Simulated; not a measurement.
Input

```yaml
crystal:
  lattice:
    - [3.0336162709, 0.0, 0.0]
    - [-1.5168081354, 2.6271887559, 0.0]
    - [0.0, 0.0, 10.2800732992]
  atoms:
    - { symbol: As, position: [0.0, 1.0, 0.0] }
    - { symbol: As, position: [0.0, 1.0, 0.5] }
    - { symbol: As, position: [0.3333333333, 0.6666666667, 0.25] }
    - { symbol: As, position: [0.6666666667, 0.3333333333, 0.75] }
hamiltonian:
  xc: rpbe
  pseudopotentials:
    kind: paw
    paw:
      As: "pseudopotentials/As.paw"
basis:
  ecutwfc: 420
  fft_grid_basis: typed
kpoints:
  mp_grid: { grid: [14, 14, 4], shift: [0, 0, 0] }
magnetization:
  spin_polarized: false
scf:
  occupations: { method: fermi_dirac, width: 0.1 }
  lower_state_search: "off"
output:
  stress: true
```

and its output:

```
Engine: dft, x86_64-unknown-linux-gnu
Pseudopotentials: kind: paw
Pseudopotential: As, paw, valence charge 15, recommended cutoff 420 eV (normal) 
Functional definition: RPBE
  parameter kappa = 0.804
  parameter beta = 0.06672455060314922
  exchange = rpbe_x(kappa = kappa, mu = beta*pi^2/3)
  correlation = pbe_c(beta = beta)
Crystal: 4 atoms, lattice volume = 81.931 Å³
Basis set: ecut = 420 eV, 1583 PW (Γ)
Bands: 35, of which v1, the nominal top of the filled ones, is band 30 counted from 1 (29 counted from 0)
Symmetry: 24 space group operations
Space group: P63/mmc (ITA 194), of the structure as read, at distance tolerance 4.3e-5 Å
k-points: 72 of 784
Non-local potential: As, projectors of the file, l = 0: 2, l = 1: 2, l = 2: 3, l = 3: 1
PAW form: soft (Blöchl's): semilocal exchange-correlation on the pseudo side does not see the compensation charge
PAW frozen core: As, regenerated for the run's functional, and the local potential with it (the file was generated under x = pbe(κ = 0.804, μ = 0.2195149727645171), c = pbe(β = 0.06672455060314922))
PAW one-centre angular grid: As, 590 points (default); XC on 64 Gauss nodes
Initial density: superposition of atomic densities (neutral atoms: chi_scale 0, normalization atom), corrected by the library's trained network
Initial wavefunctions: pseudopotential atomic-orbital guess
Functional: x = rpbe, c = pbe(β = 0.06672455060314922)
SCF iter   1: F=—  HF=-19445.746414 eV  |F-HF|=—  |Δ(HF+E_count)|=         —  Δρ=2.22e-3  dr2=2.75e-3  ethr=1.77e-3  ⟨swp⟩=5.4  Hψ=8830  notcnv=0
SCF iter   2: F=—  HF=-19445.745719 eV  |F-HF|=—  |Δ(HF+E_count)|=   6.95e-4  Δρ=1.33e-3  dr2=1.27e-3  ethr=4.59e-6  ⟨swp⟩=2.0  Hψ=4817  notcnv=0
SCF iter   3: F=—  HF=-19445.745918 eV  |F-HF|=—  |Δ(HF+E_count)|=   2.00e-4  Δρ=5.83e-4  dr2=2.84e-4  ethr=2.12e-6  ⟨swp⟩=1.8  Hψ=3011  notcnv=0
SCF iter   4: F=—  HF=-19445.745913 eV  |F-HF|=—  |Δ(HF+E_count)|=   5.71e-6  Δρ=1.18e-4  dr2=7.45e-6  ethr=4.73e-7  ⟨swp⟩=2.0  Hψ=3229  notcnv=0
SCF iter   5: F=—  HF=-19445.745914 eV  |F-HF|=—  |Δ(HF+E_count)|=   8.82e-7  Δρ=1.84e-5  dr2=2.67e-7  ethr=1.24e-8  ⟨swp⟩=2.9  Hψ=4940  notcnv=0
SCF iter   6: F=-19445.745914 eV  HF=-19445.745914 eV  |F-HF|=5.58e-8  |Δ(HF+E_count)|=   2.86e-8  Δρ=5.43e-6  dr2=2.50e-8  ethr=1.67e-10  ⟨swp⟩=4.0  Hψ=9291  notcnv=0
SCF 1 converged in 6 iterations: F = -19445.745914 eV  dr2 = 2.50e-8
SCF converged after 6 iterations
Free energy (F): -19445.745914 eV
Harris-Foulkes:  -19445.745914 eV  (|F-HF|=5.58e-8)
Internal energy: -19445.672904 eV  (E = F + TS)
E sigma→0 (E₀):  -19445.709409 eV
Entropy (-TS):   -0.073010 eV (-18.253 meV/atom)
Fermi energy:    11.446274 eV
--- Per-component energies (eV) ---
  E_band       = -884.880513
  E_kinetic    = 402.136631
  E_local      = -6063.903839  (includes V_loc(G=0)·N_el)
  E_nonlocal   = -2690.504900
  E_hartree    = 3418.329461
  E_xc         = -314.548400
  E_vxc        = -313.017248  (∫ρ·V_xc dr)
  E_paw        = -7357.386434  (= ΣΔE_a)
  E_vpaw       = 943.756710  (= ΣTr[D̂ρ^β])
  E_aug_tail   = 0.000028  (compensation charges beyond the density's cutoff)
  E_ewald      = -6838.858830
  E_core_change = -0.936620  (= ΣΔE_core)
  E_smearing   = -0.073010  (= −TS)
  E_closure    = 0.000000  (closes the sum)
  Σ components = -19445.745914   (vs F -19445.745914, Δ=0.00e0)
--- Stress (GPa, compression-positive) ---
       -3.046139       0.000000       0.000000
        0.000000      -3.046139       0.000000
        0.000000       0.000000      -2.234501
  P = ⅓ Tr σ = -2.7756 GPa (-27.756 kbar)
```

Time and hardware: the RPBE equation of state behind this (4 atoms in its input) took 1.6 s of wall time on 2 threads of AMD EPYC 9R45 (Zen 5). The host was shared with other jobs. The program was a development build.
